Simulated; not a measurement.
Computed with DFT PBE, scalar-relativistic, plane waves, PAW. Cutoff 420 eV, Γ-centred meshes of about 0.25 Å⁻¹ or finer for metals and 0.3 Å⁻¹ for insulators (2π included), Gaussian smearing. No spin polarisation.

Relaxed forms of BeZn3Se4:

Cell 1.

```cif
data_structure
_symmetry_space_group_name_H-M 'I-42m'
_symmetry_Int_Tables_number 121
_cell_length_a 5.5952
_cell_length_b 5.5952
_cell_length_c 11.1549
_cell_angle_alpha 90.000
_cell_angle_beta 90.000
_cell_angle_gamma 90.000
_cell_volume 349.22
loop_
_atom_site_label
_atom_site_type_symbol
_atom_site_symmetry_multiplicity
_atom_site_Wyckoff_symbol
_atom_site_fract_x
_atom_site_fract_y
_atom_site_fract_z
_atom_site_occupancy
Be1 Be 2 a 0.00000 0.00000 0.00000 1
Zn1 Zn 4 d 0.50000 0.00000 0.25000 1
Zn2 Zn 2 b 0.50000 0.50000 0.00000 1
Se1 Se 8 i 0.76713 0.23287 0.11796 1
```

Cell 2.

```cif
data_structure
_symmetry_space_group_name_H-M 'P-43m'
_symmetry_Int_Tables_number 215
_cell_length_a 5.8349
_cell_length_b 5.8349
_cell_length_c 5.8349
_cell_angle_alpha 90.000
_cell_angle_beta 90.000
_cell_angle_gamma 90.000
_cell_volume 198.66
loop_
_atom_site_label
_atom_site_type_symbol
_atom_site_symmetry_multiplicity
_atom_site_Wyckoff_symbol
_atom_site_fract_x
_atom_site_fract_y
_atom_site_fract_z
_atom_site_occupancy
Be1 Be 1 a 0.00000 0.00000 0.00000 1
Zn1 Zn 3 d 0.50000 0.00000 0.00000 1
Se1 Se 4 e 0.23281 0.23281 0.23281 1
```

Q: How do gap and energy differ between these forms?

A: Gaps on the mesh: 1.74 eV for cell 1, 1.37 eV for cell 2. Lowest in energy is cell 1; cell 2 lies 108 meV/atom higher. The lowest form also has the widest gap. Counting Se atoms around Be and Zn (those within 1.25 times the shortest such distance or 1.15 times the sum of covalent radii): cell 1 (I-42m, 21.8 Å³/atom) has Be 4, Zn 4; cell 2 (P-43m, 24.8 Å³/atom) has Be 4, Zn 4.

Gaps are read on each cell's k mesh and can be smaller between its points; Kohn–Sham gaps at this level usually fall short of measured ones. With atoms moved at random, cell 1 came back. Cell 2 had no clear such test and can be a saddle point. Some structure types and database cells were kept out of the candidates from the start, so a known form may be missing.

Time and hardware: of two of the runs behind this (PBE cell relaxation; inputs of 8 atoms), the shorter needed 73 s of wall time and the longer 4.1 min, on one thread of Intel Xeon at 2.7 GHz. Launch command: `dft run input.yaml --threads 1 --pin off --max-ram 2560MiB --backend cpu --events-out ev --progress --plain --runs-dir out`. The hosts were shared with other jobs. The program was a development build.
